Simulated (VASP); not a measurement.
Here is a VASP 6.6.1 calculation.

POSCAR

```
Mg2ZnO3
1.0
    4.9361200000     -2.8509400000      0.0000000000
    4.9361200000      2.8509400000      0.0000000000
    0.0000000000      0.0000000000      5.2144700000
Mg Zn O
4 2 6
Direct
    0.8341610000      0.4988120000      0.4995100000
    0.4988120000      0.8341610000      0.9995100000
    0.1658390000      0.5011880000      0.9995100000
    0.5011880000      0.1658390000      0.4995100000
    0.1679180000      0.8320820000      0.4964930000
    0.8320820000      0.1679180000      0.9964930000
    0.5045570000      0.8324910000      0.3823090000
    0.1675090000      0.4954430000      0.3823090000
    0.8313330000      0.1686670000      0.3848060000
    0.8324910000      0.5045570000      0.8823090000
    0.4954430000      0.1675090000      0.8823090000
    0.1686670000      0.8313330000      0.8848060000
```

INCAR.step1

```
SYSTEM = Mg2ZnO3
ALGO = Normal
EDIFF = 1E-8
EDIFFG = -0.002
ENCUT = 520
GGA = PE
IBRION = 2
ISIF = 3
ISMEAR = 0
KPAR = 8
LASPH = .True.
LCHARG = .False.
LREAL = .False.
LWAVE = .False.
NELM = 60
NSW = 40
PREC = Accurate
SIGMA = 0.03
```

File INCAR.step2:

```
SYSTEM = Mg2ZnO3
ALGO = Normal
EDIFF = 1E-8
ENCUT = 520
GGA = PE
IBRION = 6
ISIF = 3
ISMEAR = 0
KPAR = 8
LASPH = .True.
LCHARG = .False.
LREAL = .False.
LWAVE = .False.
NELM = 60
NFREE = 2
NSW = 1
POTIM = 0.015
PREC = Accurate
SIGMA = 0.03
```

The input KPOINTS:

```
k-points
0
Gamma
  4 4 4
  0 0 0
```

Potentials or basis: VASP PAW PBE potentials, release 64 (Mg, Zn, O).

Run with:

```console
$ cat potpaw_PBE.64/Mg/POTCAR potpaw_PBE.64/Zn/POTCAR potpaw_PBE.64/O/POTCAR > POTCAR
$ cp INCAR.step1 INCAR
$ mpirun -np 8 vasp_std > vasp.out
$ cp CONTCAR POSCAR
$ cp INCAR.step2 INCAR
$ mpirun -np 8 vasp_std > vasp.out
```

(1) What does it give for the Voigt bulk modulus?

(2) Estimate the highest phonon frequency at Γ, LO-TO splitting left out.

Results:

(1) 121 GPa.

(2) 536 cm⁻¹.

Time and hardware: the PBE elastic-constant run behind this (12 atoms in its input) took 12 min (wall time) on 8 MPI ranks of AMD EPYC 9R45 (Zen 5). The host was shared with other jobs.
